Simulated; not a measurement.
All numbers below come from DFT PBE, scalar-relativistic, plane waves, PAW, and for the lanthanide a 4f-in-core norm-conserving potential. All cells share a 770 eV cutoff and Γ-centred k meshes spaced about 0.3 Å⁻¹ or finer (0.25 for metals, 2π included). No spin polarisation.

A search for ErB4 relaxed 23 candidates briefly (structure types from databases with the species swapped and random cells on Wyckoff sites, of up to 10 atoms) and refined the best few, then tested the leader with random kicks and phonons.

Formation energies are uncorrected and refer to the elements' standard structures at the same level.

**Question.** What did the search find?

**Answer.** Space group Pmma (No. 51), orthorhombic, a = 7.266 Å, b = 4.335 Å, c = 3.591 Å. Er has 12 B at 2.57–2.79 Å; B on a site of symmetry 2 is surrounded by 3 B at 1.58–1.68 Å, 2 Er at 2.57 Å, 1 B at 2.75 Å and 2 Er at 2.79 Å; around B on a site of symmetry m lie 2 B at 1.68 Å, 1 B at 1.81 Å, 1 B at 1.92 Å and 2 Er at 2.70 Å. It came from a random cell (P4/nmm), after a further fall when its atoms were moved at random. Its energy over the elements is −0.27 eV/atom, and it has no gap on the mesh. Its phonons show no mode under −5 cm⁻¹ on the q points computed, but dip to 13i cm⁻¹ between them, so its stability is open. With its atoms moved at random it came back.

```yaml
crystal:
  lattice:
    - [7.26554, 0.00000, 0.00000]
    - [0.00000, 4.33525, 0.00000]
    - [0.00000, 0.00000, 3.59058]
  atoms:
    - { symbol: Er, position: [0.75000, 0.50000, 0.54637] }
    - { symbol: Er, position: [0.25000, 0.50000, 0.45363] }
    - { symbol: B, position: [0.00000, 0.68277, 0.00000] }
    - { symbol: B, position: [0.50000, 0.68277, 0.00000] }
    - { symbol: B, position: [0.00000, 0.31723, 0.00000] }
    - { symbol: B, position: [0.50000, 0.31723, 0.00000] }
    - { symbol: B, position: [0.12526, 0.00000, 0.08339] }
    - { symbol: B, position: [0.62526, 0.00000, 0.91661] }
    - { symbol: B, position: [0.87474, 0.00000, 0.91661] }
    - { symbol: B, position: [0.37474, 0.00000, 0.08339] }
```

The search never met the form on record, so its leader may well not be the known structure. It is the lowest that this search found, not a proven ground state; larger cells weren't tried, and a mixture of other phases may lie lower. The part of the Crystallography Open Database at hand lists ErB4 in space group No. 127, which no cell shown has. The runs of the search kept here took about 140 CPU minutes on Intel(R) Xeon(R) 6975P-C (Granite Rapids), a shared host. Some types were kept out of the candidates beforehand, so the set may lack a known form.

The lanthanide is trivalent by construction, without f bands, f moments or other valences. The reference runs of the other elements, and any phases without the lanthanide, used 420 eV, which shifts energies against them by under 10 meV/atom. The lanthanide's reference is the lowest of its hcp, dhcp and fcc cells.
